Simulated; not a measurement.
# zincblende-structured GdBi

The computed numbers are results of r²SCAN, scalar-relativistic (collinear spin) in a plane-wave PAW code at 500 eV, 8×8×4 k-mesh, Gaussian smearing of 0.05 eV; PAW files: the program's generated set soft_2.

```
CELL_PARAMETERS angstrom
0.00000 3.55654 3.55654
7.11309 3.55654 3.55654
7.11309 7.11309 0.00000
ATOMIC_POSITIONS crystal
Gd 0.00000 0.00000 0.00000
Bi 0.25000 0.25000 0.00000
Gd 0.00000 0.00000 0.50000
Bi 0.25000 0.25000 0.50000
```

This is a trial structure: such lanthanide and actinide compounds mostly take the rock-salt structure.

Magnetic state: antiferromagnetic, site spin moments Gd 7.12, -7.12 μB.

The run above is the reference. The same cell was run again with other input settings; several of them aren't fit for production, so the rows show the settings' effect and aren't properties of the material.

| keys changed | outcome | ΔE (meV/atom) | P (GPa) | gap on the mesh (eV) | cell moment (μB) | largest force component (eV/Å) | SCF iterations | rough core-seconds | new warnings |
| --- | --- | --- | --- | --- | --- | --- | --- | --- | --- |
| none (reference) | converged | 0.0 | 0.0 | 1.42 | 0.00 | 0.000 | – | – | – |
| basis.xc_grid: 4; hamiltonian.pseudopotentials: {"kind": "paw", "source": "jth"} | refused | – | – | – | – | – | 0 | 0.1 | – |
| scf.mixing.algorithm: "msr1"; scf.mixing.beta: 0.3; crystal.symmetry: {"detect": false}; basis.ecutwfc: 500 → "300 eV" | converged | 207.6 | 0.1 | 1.34 | 0.00 | 0.000 | 11 | 240 | cutoff below recommended |

ΔE is the energy with the smearing extrapolated to zero. It is left out where the change alters the Hamiltonian or the spin treatment. The varied runs start from atomic densities (corrected by the program's trained start where that serves), with the default search for lower states unless a row changes it, while the reference went on from a saved state, so a magnet may end in another state whatever the setting.

**Question.** What happens with these changes: hamiltonian.xc: "r2scan" → "lda"; scf.eigensolver.kind: "davidson"; basis.precision: "f64"; basis.ecutrho_ratio: 4 → 9?

**Answer.** outcome converged, P (GPa) -2.0, gap on the mesh (eV) 0.50, cell moment (μB) 0.00, largest force component (eV/Å) 0.000, SCF iterations 12, rough core-seconds 80.

**Question.** What happens with these changes: basis.ecutwfc: 500 → "14.7 Ry"?

**Answer.** outcome converged, ΔE (meV/atom) 11260.4, P (GPa) 1.7, gap on the mesh (eV) metal, cell moment (μB) 0.00, largest force component (eV/Å) 0.000, SCF iterations 32, rough core-seconds 300, new warnings cutoff below recommended; other magnetic order.

Of the reference: Semilocal functionals without a U place occupied f levels too high and empty ones too low, so gaps that touch them come out too small. For elements this heavy, spin–orbit coupling would shift levels and gaps; it isn't included here. The run wasn't fully tested for a lower electronic state. Site moments are of spin, integrated over atomic spheres.

Hardware used for the timed runs behind this: 2 threads of AMD EPYC 7R13 (Zen 3). The hosts were shared, and the program was a development build.
